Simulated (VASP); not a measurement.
**MgSe: single point with PBE-based screened hybrid**

MgSe:

```xyz
2
Lattice="3.4299 0.0000 0.0000 0.0000 3.4299 0.0000 0.0000 0.0000 3.4299" Properties=species:S:1:pos:R:3 pbc="T T T"
Mg    0.0000    0.0000    0.0000
Se    1.7149    1.7149    1.7149
```

The cell was built by a generator and needn't be a form met in nature.

| Property | Result |
| --- | --- |
| Program | VASP 6.6.1 |
| Task | single point |
| Functional | PBE-based screened hybrid |
| Potentials or basis | VASP PAW PBE potentials, release 64 (Mg, Se) |
| Cutoff | 520 eV |
| k mesh | 4 × 4 × 4 |
| Occupations | fermi-dirac, width 0.02 eV |
| Spin | no spin polarisation |

* Pressure: -0.9 GPa
* Band gap on the k mesh: 0.80 eV, indirect (least direct gap 0.96 eV)

Levels at points of the mesh, in eV from the valence-band top:
```
           k point  band 1  band 2  band 3  band 4  band 5  band 6  band 7  band 8  band 9
(0.00, 0.00, 0.00)  -15.70   -1.42   -1.42   -1.42    1.23    5.45    5.45   13.18   13.18
(0.50, 0.00, 0.00)  -14.57   -7.30   -0.46   -0.46    4.50    7.30    8.29    8.29    8.49
(0.50, 0.50, 0.00)  -13.62   -5.48   -5.48   -0.16    0.80    8.71    9.45    9.45   10.37
(0.50, 0.50, 0.50)  -12.75   -4.02   -4.02   -4.02    2.44    2.44    2.44    5.32   18.26
```

It took 120 s on 1 thread of Intel(R) Xeon(R) 6975P-C (Granite Rapids), with other jobs on the host, peak memory 0.25 GiB.

Caveat: the k mesh is coarse (spacing up to 0.46 Å⁻¹), so the values aren't converged; the PAW data sets were made with another functional, which shifts forces and pressure a little. A k mesh can miss the band edges.
